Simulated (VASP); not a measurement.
# Si63C64 (a cell with a defect) in VASP: hyperfine couplings with PBE

Aim: the hyperfine couplings of Si63C64 (a cell with a defect) with PBE.

All numbers are computed with VASP 6.6.1; they aren't measurements. Logs are shortened: lines on timing, memory, paths and dates and some standing lists are left out, and cuts for length are marked.

### 1 The structure

The cell holds a defect, 127 atoms: a = 12.376 Å, b = 12.376 Å, c = 10.130 Å, α = 90.00°, β = 90.00°, γ = 120.00°.

The cell was built by a generator and needn't be a form met in nature.

### 2 Hyperfine couplings, PBE, collinear spin, ferromagnetic start

The input, INCAR:

```
PREC = Accurate
ENCUT = 420
EDIFF = 1E-7
ISMEAR = 0
SIGMA = 0.01
LREAL = F
LASPH = T
NELM = 100
ALGO = Normal
ISIF = 2
LWAVE = F
LCHARG = F
ISPIN = 2
MAGMOM = 0 0 0 0 0 0 0 0 0 0 0 0 0 0 0 0 0 0 0 0 0 0 0 0 0 0 0 0 0 0 0 0 0 0 0 0 0 0 0 0 0 0 0 0 0 0 0 0 0 0 0 0 0 0 0 0 0 0 0 0 0 0 0 0.75 0.75 0 0 0.75 0 0 0 0 0 0 0 0 0 0 0 0 0 0 0 0.75 0 0 0 0 0 0 0 0 0 0 0 0 0 0 0 0 0 0 0 0 0 0 0 0 0 0 0 0 0 0 0 0 0 0 0 0 0 0 0 0 0 0 0
LORBIT = 11
NUPDOWN = 3
GGA = PE
LHYPERFINE = T
NELECT = 509
ISYM = 0
NCORE = 4
LDMATRIX = T
NGYROMAG = -8.4655 10.7084
LEFG = T
```

The input, KPOINTS:

```
Automatic mesh
0
Gamma
  1 1 1
```

The input, POSCAR:

```
Si63C64                                 
1.0
   12.3760000000      0.0000000000      0.0000000000
   -6.1880000000     10.7179303972      0.0000000000
    0.0000000000      0.0000000000     10.1300000000
  Si              C             
    63    64
Direct
     0.0003170809900019    0.0006341635846993    0.0008854074427989
     0.0000028966210022    0.0000057978394150    0.4983678531021289
     0.1664984924973677    0.0835015083063021    0.7494913475900716
     0.0003170777894365    0.2496829262986278    0.0008853991952531
     0.0836051415614345    0.4154359524774202    0.2498973348068307
     0.0000028927641322    0.2499971067697740    0.4983678944516999
[... 119 lines left out ...]
     0.7497114639499228    0.7497208752833899    0.6868318881972834
     0.9163587859147500    0.8327175848897858    0.9371053617110614
```

Potentials or basis: VASP PAW PBE potentials, release 64 (Si, C).

Run with:

```console
$ cat potpaw_PBE.64/Si/POTCAR potpaw_PBE.64/C/POTCAR > POTCAR
$ mpirun -np 8 vasp_std > vasp.out
```

OUTCAR:

```text
PREC = Accurate
   ENCUT = 420
   EDIFF = 1E-7
   ISMEAR = 0
   LREAL = F
   LASPH = T
   NELM = 100
   ISIF = 2
   ISPIN = 2
   LORBIT = 11
   NUPDOWN = 3
   GGA = PE
   NELECT = 509
   ISYM = 0

 ion  position               nearest neighbor table
   1  0.000  0.001  0.001-  64 1.84 115 1.89  67 1.89 127 1.91   4 3.08  20 3.08  61 3.09  13 3.09
                            16 3.09  48 3.09  12 3.10  60 3.10  51 3.11   3 3.11  63 3.12
   2  0.000  0.000  0.498-  65 1.84  77 1.89 125 1.89  66 1.92  13 3.08  61 3.08  18 3.09  50 3.09
                            62 3.09  14 3.09  22 3.09   6 3.09   3 3.11  51 3.11  63 3.11
   3  0.166  0.084  0.749-  66 1.90  86 1.90  82 1.90  67 1.91   7 3.09  51 3.09  19 3.10  15 3.10
                            18 3.10  63 3.10  23 3.10  16 3.11  22 3.11   2 3.11  20 3.11   1 3.11
   4  0.000  0.250  0.001-  68 1.84  71 1.89 115 1.89 119 1.91   1 3.08  20 3.08   5 3.09  49 3.09
                            24 3.09  48 3.09   8 3.10  52 3.10  51 3.11   7 3.11  55 3.12
   5  0.084  0.415  0.250-  68 1.83  88 1.89  69 1.91  72 1.92  21 3.07   6 3.08  49 3.08   4 3.09
                            24 3.09  26 3.10  25 3.10  53 3.10   8 3.10  10 3.11   9 3.11
   6  0.000  0.250  0.498-  65 1.84  69 1.89 113 1.89  70 1.92  49 3.08   5 3.08  26 3.09  50 3.09
                            54 3.09  10 3.09  22 3.09   2 3.09   7 3.11  51 3.11  55 3.11
   7  0.166  0.333  0.749-  86 1.90  70 1.90  90 1.90  71 1.91  51 3.09   3 3.09  11 3.10  27 3.10
                            26 3.10  55 3.10  23 3.10  24 3.11   6 3.11  22 3.11   4 3.11  20 3.11
   8  1.000  0.500  0.000- 119 1.89  72 1.89  75 1.90 123 1.90  52 3.09  53 3.09  56 3.09  24 3.09
                            28 3.10   9 3.10   4 3.10  12 3.10  55 3.10   5 3.10  11 3.10  59 3.11
   9  0.084  0.667  0.250-  76 1.89  72 1.89  92 1.90  73 1.91  29 3.09  25 3.09  28 3.09  53 3.10
[... 171 lines left out ...]
 126  0.750  0.750  0.687-  43 1.89  47 1.90  62 1.90  63 1.90
 127  0.916  0.833  0.937-  60 1.89  12 1.89  63 1.90   1 1.91

IMPORTANT INFORMATION: All symmetrisations will be switched off!
NOSYMM: (Re-)initialisation of all symmetry stuff for point group C_1.

----------------------------------------------------------------------------------------

                                     Primitive cell

  volume of cell :    1343.6949

  direct lattice vectors                    reciprocal lattice vectors
    12.376000000  0.000000000  0.000000000     0.080801551  0.046650797  0.000000000
    -6.188000000 10.717930397  0.000000000     0.000000000  0.093301595  0.000000000
     0.000000000  0.000000000 10.130000000     0.000000000  0.000000000  0.098716683

  length of vectors
    12.376000000 12.376000000 10.130000000     0.093301595  0.093301595  0.098716683

  position of ions in fractional coordinates (direct lattice)
     0.000317081  0.000634164  0.000885407
[... 1396 lines left out ...]
 Fermi contact (isotropic) hyperfine coupling parameter (MHz)
 -------------------------------------------------------------
  ion      A_pw      A_1PS     A_1AE     A_1c      A_tot
 -------------------------------------------------------------
   1      -0.033    -0.033     5.038    -0.008     5.038
   2      -0.036    -0.036     7.121     0.019     7.121
   3      -0.005    -0.005     0.635    -0.002     0.636
   4      -0.033    -0.033     5.038    -0.008     5.038
   5      -0.033    -0.033     7.114     0.027     7.114
   6      -0.036    -0.036     7.121     0.019     7.121
[... 119 lines left out ...]
 126       0.052     0.052     0.133    -0.096     0.133
 127       0.864     0.870     4.362    -1.499     4.356
 -------------------------------------------------------------

 Dipolar hyperfine coupling parameters (MHz)
 ---------------------------------------------------------------------
  ion      A_xx      A_yy      A_zz      A_xy      A_xz      A_yz
 ---------------------------------------------------------------------
   1       0.226    -0.032    -0.195     0.000     0.000     0.324
   2       0.303    -0.424     0.121     0.000     0.000    -0.243
   3       0.119     0.169    -0.288     0.044    -0.068     0.039
   4       0.033     0.162    -0.195     0.112     0.280    -0.162
   5       0.235    -0.416     0.181    -0.001    -0.036    -0.163
   6      -0.242     0.121     0.121     0.315    -0.211     0.122
[... 119 lines left out ...]
 126      -0.103    -0.038     0.142     0.116     0.127     0.056
 127      -1.552     0.767     0.785    -0.000    -0.000     1.606
 ---------------------------------------------------------------------

 Total hyperfine coupling parameters after diagonalization (MHz)
 (convention: |A_zz| > |A_xx| > |A_yy|)
 ----------------------------------------------------------------------
  ion      A_xx      A_yy      A_zz     asymmetry (A_yy - A_xx)/ A_zz
 ----------------------------------------------------------------------
   1       5.259     4.591     5.264      -0.127
   2       7.335     6.604     7.424      -0.098
   3       0.744     0.332     0.830      -0.496
   4       5.259     4.591     5.264      -0.127
   5       7.308     6.657     7.379      -0.088
   6       7.335     6.604     7.424      -0.098
[... 119 lines left out ...]
 126       0.107    -0.074     0.366      -0.494
 127       3.526     2.804     6.739      -0.107
 ---------------------------------------------------------------------

 Spin-spin contribution to zero-field splitting tensor (MHz)
 ---------------------------------------------------------------
      D_xx      D_yy      D_zz      D_xy      D_xz      D_yz
 ---------------------------------------------------------------
     22.376    22.374   -44.750    -0.002    -0.000     0.000
 ---------------------------------------------------------------

 after diagonalization
 ---------------------------------------------
     D_diag          eigenvector (x,y,z)
 ---------------------------------------------
     22.373       0.484     0.875     0.000
     22.378      -0.875     0.484     0.000
    -44.750       0.000    -0.000     1.000
---------------------------------------------

 total charge

# of ion       s       p       d       tot
------------------------------------------
    1        0.703   0.972   0.000   1.674
    2        0.703   0.973   0.000   1.675
    3        0.704   0.963   0.000   1.667
    4        0.703   0.972   0.000   1.674
    5        0.706   0.971   0.000   1.677
    6        0.703   0.973   0.000   1.675
[... 119 lines left out ...]
  126        0.833   1.711   0.000   2.543
  127        0.837   1.702   0.000   2.539
--------------------------------------------------
tot         97.846 169.838   0.000 267.685

 magnetization (x)

# of ion       s       p       d       tot
------------------------------------------
    1       -0.002  -0.004   0.000  -0.006
    2       -0.002  -0.004   0.000  -0.006
    3       -0.000  -0.001   0.000  -0.001
    4       -0.002  -0.004   0.000  -0.006
    5       -0.002  -0.004   0.000  -0.006
    6       -0.002  -0.004   0.000  -0.006
[... 119 lines left out ...]
  126        0.000   0.001   0.000   0.001
  127        0.002   0.022   0.000   0.024
--------------------------------------------------
tot          0.097   1.420   0.000   1.518
```

Run time: 9.5 min. Hardware: 8 MPI ranks of Intel Xeon 6975P-C (Granite Rapids), shared host; peak memory 0.37 GiB.

Results:

```yaml
Free_energy: -938.6991 eV
Largest_force: 0.006 eV/Å
Net_moment: 3.00 μB per cell
Site_moments: Si -0.01, -0.00, +0.00, +0.01; C +0.30, +0.32, +0.02, +0.00, +0.03, -0.00 μB
Valence_electrons_inside_the_program's_atomic_spheres: Si 1.67, 1.68; C 2.49, 2.54, 2.55
```

Forces in eV/Å, atoms in the order of the input:
```
Si   0.000  0.000  0.004
Si   0.000  0.000  0.000
Si  -0.001  0.001  0.000
Si   0.000  0.000  0.004
Si   0.001  0.000  0.000
Si   0.000  0.000  0.000
Si   0.000 -0.001  0.000
Si   0.000  0.001  0.000
Si   0.000  0.000 -0.001
Si   0.000 -0.001  0.001
Si   0.000 -0.002  0.000
Si   0.001  0.000  0.000
Si   0.000  0.001  0.000
Si  -0.001  0.001  0.001
Si  -0.001  0.001  0.000
Si  -0.001  0.001  0.001
Si  -0.001 -0.001  0.000
Si   0.000  0.000  0.001
Si  -0.002  0.000  0.000
Si   0.000  0.000  0.004
Si  -0.001  0.000  0.000
Si   0.000  0.000  0.000
Si   0.001  0.000 -0.002
Si   0.000 -0.002  0.001
Si   0.000 -0.001 -0.001
Si   0.000  0.000  0.001
Si   0.000 -0.002  0.000
Si   0.000  0.000  0.001
Si  -0.001  0.001 -0.001
Si   0.000  0.000  0.000
Si   0.000  0.000 -0.001
Si   0.000  0.001  0.001
Si   0.000  0.000 -0.001
Si   0.000  0.001  0.000
Si   0.002  0.000  0.000
Si   0.001  0.000  0.000
Si   0.000  0.000 -0.003
Si  -0.001  0.000  0.001
Si   0.000 -0.001 -0.002
Si   0.000  0.001  0.000
Si   0.000  0.000 -0.001
Si   0.000 -0.001  0.001
Si  -0.001  0.000 -0.002
Si   0.000  0.000  0.001
Si   0.001  0.001 -0.001
Si   0.000  0.000  0.000
Si   0.001  0.001  0.000
Si   0.001  0.001  0.001
Si   0.001 -0.001  0.000
Si   0.000  0.000  0.001
Si   0.001  0.001  0.000
Si  -0.001  0.000  0.000
Si   0.000  0.000 -0.003
Si   0.001  0.000  0.001
Si  -0.001  0.000 -0.002
Si   0.000  0.000  0.000
Si   0.000  0.000 -0.003
Si   0.000  0.000 -0.001
Si   0.001  0.000 -0.002
Si  -0.001  0.000  0.000
Si   0.000  0.001  0.000
Si   0.001  0.001  0.001
Si   0.000 -0.001 -0.002
C    0.000  0.002  0.000
C    0.000  0.000  0.006
C    0.000  0.000  0.001
C   -0.001  0.001  0.000
C    0.001 -0.001  0.000
C    0.001  0.000  0.001
C    0.000  0.000  0.001
C    0.000 -0.002  0.000
C    0.000  0.000  0.000
C    0.001  0.000 -0.001
C    0.000  0.000  0.000
C    0.002  0.001 -0.001
C    0.000  0.000  0.000
C    0.000  0.001  0.001
C    0.000  0.000  0.000
C    0.001  0.001 -0.001
C    0.001  0.000  0.000
C   -0.001  0.000  0.001
C    0.000  0.000  0.001
C    0.000 -0.002 -0.001
C   -0.001 -0.001  0.000
C   -0.001  0.000  0.001
C    0.000  0.000  0.001
C   -0.001 -0.001  0.001
C    0.000  0.001  0.000
C    0.000  0.001  0.001
C    0.000  0.000  0.001
C   -0.002  0.001 -0.001
C    0.000  0.000  0.001
C    0.001  0.000  0.001
C    0.000  0.000  0.001
C    0.000  0.000 -0.002
C    0.000  0.000  0.001
C    0.000 -0.001 -0.001
C    0.000  0.000  0.001
C    0.000 -0.002 -0.001
C    0.000  0.000  0.000
C    0.000  0.000 -0.002
C    0.000  0.000  0.000
C    0.000 -0.001 -0.001
C    0.000  0.000  0.000
C   -0.001  0.000 -0.001
C    0.000  0.000  0.000
C   -0.001  0.000 -0.001
C    0.000  0.000  0.001
C   -0.001  0.000  0.001
C    0.000  0.000  0.001
C   -0.001  0.001 -0.001
C   -0.001  0.000  0.000
C    0.001  0.000  0.001
C    0.000  0.000  0.001
C    0.001  0.001  0.000
C    0.000  0.000  0.000
C    0.000  0.000 -0.002
C    0.000  0.000  0.000
C    0.001 -0.001  0.001
C    0.000  0.000  0.000
C    0.000  0.000 -0.002
C    0.000  0.000 -0.002
C    0.001  0.000 -0.001
C    0.000  0.000  0.000
C    0.000  0.001  0.001
C    0.000  0.000  0.000
C    0.000  0.001  0.001
```

Caveat: the cell carries a net charge on a neutralising background, which shifts energy and pressure; the total moment is fixed, so each spin has its own Fermi level.
